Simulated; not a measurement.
## Structure optimisation: rubidium, dhcp

These are results of DFT, PBEsol, plane waves (420 eV) with PAW, scalar-relativistic, not measurements. The PAW files were generated under PBE, with cores re-solved for the functional.

k-point mesh 7×7×2, Fermi-Dirac smearing 0.1 eV, no spin polarisation. Cell and atoms relax.

Starting structure:

```cif
data_structure
_symmetry_space_group_name_H-M 'P 1'
_symmetry_Int_Tables_number 1
_cell_length_a 4.9757
_cell_length_b 4.9757
_cell_length_c 16.2505
_cell_angle_alpha 90.000
_cell_angle_beta 90.000
_cell_angle_gamma 120.000
_cell_volume 348.42
loop_
_atom_site_label
_atom_site_type_symbol
_atom_site_fract_x
_atom_site_fract_y
_atom_site_fract_z
_atom_site_occupancy
Rb1 Rb 0.00000 0.00000 0.00000 1
Rb2 Rb 0.00000 0.00000 0.50000 1
Rb3 Rb 0.33333 0.66667 0.25000 1
Rb4 Rb 0.66667 0.33333 0.75000 1
```

Q: What cell does the relaxation end in?

A: P6_3/mmc with a = 4.976 Å, c = 16.251 Å (c/a = 3.266); 87.10 Å³ per atom against 87.10 at the start (0.0 %).

Q: How much energy does the relaxation gain?

A: 0.0 meV per atom.

Path of the relaxation (the plane waves are chosen anew near the end, which can shift the energy a little):

```tsv
step	E − E(final) (meV/atom)	V (Å³/atom)	P (GPa)	max force (eV/Å)
0	0.00	87.104	-0.01	0.000
1	0.00	87.104	-0.01	0.000
```

The PBEsol relaxation behind this (4 atoms in its input) took 4.8 s of wall time on 2 threads of Intel Xeon 6975P-C (Granite Rapids). The host was shared with other jobs. The program was a development build.
